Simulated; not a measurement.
RhO2: the effect of functional

The system is RhO2.

```
Rh O
1.0
     0.00000    2.39676    2.39676
     2.39676    0.00000    2.39676
     2.39676    2.39676    0.00000
Rh O
1 2
Cartesian
  0.0000 0.0000 0.0000
  1.1984 1.1984 1.1984
  3.5951 3.5951 3.5951
```

The cell comes from a database or a generator and needn't be the stable form of this composition.

Alike in all runs:

| Property | Result |
| --- | --- |
| Program | unnamed code |
| Task | relaxation of cell and atoms |
| Potentials or basis | built-in PAW |
| Cutoff | 420 eV (not typed: the program's choice for these potentials) |
| k mesh | 10 × 10 × 10 |
| Occupations | fermi-dirac, width 0.05 eV |
| Spin | no spin polarisation |

Each run relaxes the cell or the atoms first.

```csv
functional,relaxed volume (Å³/atom),relaxed volume (Å³/atom)
LDA,9.25,9.25
PBE,9.86,9.86
PBEsol,9.49,9.49
RPBE,?,?
```

What does the run with functional RPBE give?

Relaxed volume 10.10 Å³/atom; relaxed volume 10.10 Å³/atom.

Caveats: the plane-wave basis is chosen anew once the cell has moved, so the energies of steps on either side of that aren't comparable; an odd number of electrons without spin polarisation forces a metal; a magnetic or distorted state may lie lower; the PAW data sets come from PBE, with cores solved anew for the run's functional, which leaves a small shift of forces and pressure (some runs).

Wall-clock times with 3 atoms in the input: LDA cell relaxation, 2.1 s; PBEsol cell relaxation, 2.5 s; RPBE cell relaxation, 3 s; PBE cell relaxation, 3.5 s. They ran on 2 threads of AMD EPYC 9R45 (Zen 5). Launch command: `dft run input.yaml --threads 2 --pin off --max-ram 5632MiB --backend cpu --events-out ev --progress --plain --runs-dir out`. This isn't a like-for-like benchmark. The hosts were shared, and the program was a development build.
